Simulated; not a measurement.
The calculation used DFT PBE, scalar-relativistic, plane waves, PAW. Settings: cutoff 420 eV, Γ-centred meshes spaced at most about 0.3 Å⁻¹, and about 0.25 Å⁻¹ or finer for metals (2π included), Gaussian smearing. No spin polarisation.

Each guess is relaxed in cell and atoms at zero pressure, on a coarse mesh first where it starts far from rest and then on a converged one. The steps can't lower the symmetry of the start, but it can rise. Energies are static (0 K, no zero-point motion).

Two unrelaxed guesses for Hg₃SI:

A.

```
Hg S I
1.0
     4.92128    0.00000    0.00000
     0.00000    4.92128    0.00000
     0.00000    0.00000    7.66126
Hg S I
3 1 1
Direct
  0.00000 0.50000 0.42623
  0.50000 0.00000 0.42623
  0.50000 0.50000 0.45455
  0.00000 0.00000 0.15223
  0.50000 0.50000 0.85553
```

B.

```
Hg S I
1.0
     0.00000    4.95409    4.95409
     4.95409    0.00000    4.95409
     4.95409    4.95409    0.00000
Hg S I
6 2 2
Direct
  0.28432 0.28432 0.71568
  0.71568 0.71568 0.28432
  0.71568 0.28432 0.28432
  0.28432 0.71568 0.71568
  0.28432 0.71568 0.28432
  0.71568 0.28432 0.71568
  0.25000 0.25000 0.25000
  0.75000 0.75000 0.75000
  0.00000 0.00000 0.00000
  0.50000 0.50000 0.50000
```

Question: Where do they end, and which end is lower?

Answer: A ends lower, by 0.72 eV/atom. A: P4mm at 37.1 Å³/atom → P4mm at 39.5 Å³/atom; B: Fm-3m at 24.3 Å³/atom → Pm-3m at 42.5 Å³/atom. Counting I or S atoms around Hg (for each partner element, those within 1.25 times its shortest distance or 1.15 times the sum of covalent radii, where it is the nearest in units of that sum or under 1.3; the shortest distance is added where it exceeds 1.18 times the sum of covalent radii; a slash parts the counts of unlike sites), the end of A has Hg 1 from 3.3 Å/4 and the end of B has Hg 2. End of A. Conventional cell: a = 5.129 Å, c = 7.516 Å. Hg on a site of symmetry 2mm has 2 S at 2.61 Å, 2 I at 3.30 Å and 2 Hg at 3.32 Å; around S lie 4 Hg at 2.61 Å and 4 Hg at 3.98 Å; I is surrounded by 5 Hg at 3.30–3.34 Å and 1 Hg at 4.18 Å; 1 more site not described. End of B. Conventional cell: a = 5.969 Å. Hg is surrounded by 2 I at 2.98 Å, 4 S at 4.22 Å and 8 Hg at 4.22 Å; around S lie 12 Hg at 4.22 Å (long against the sum of covalent radii); around I lie 6 Hg at 2.98 Å.

Ends held by symmetry can be saddle points. Spin–orbit coupling, which can matter for Hg and I, is left out. In P4mm, Pm-3m an odd number of electrons in the primitive cell allows no gap without spin; a larger cell or a magnetic state could open one. S stands nearly free of neighbours here, and without spin polarisation the energy of such atoms comes out too high.
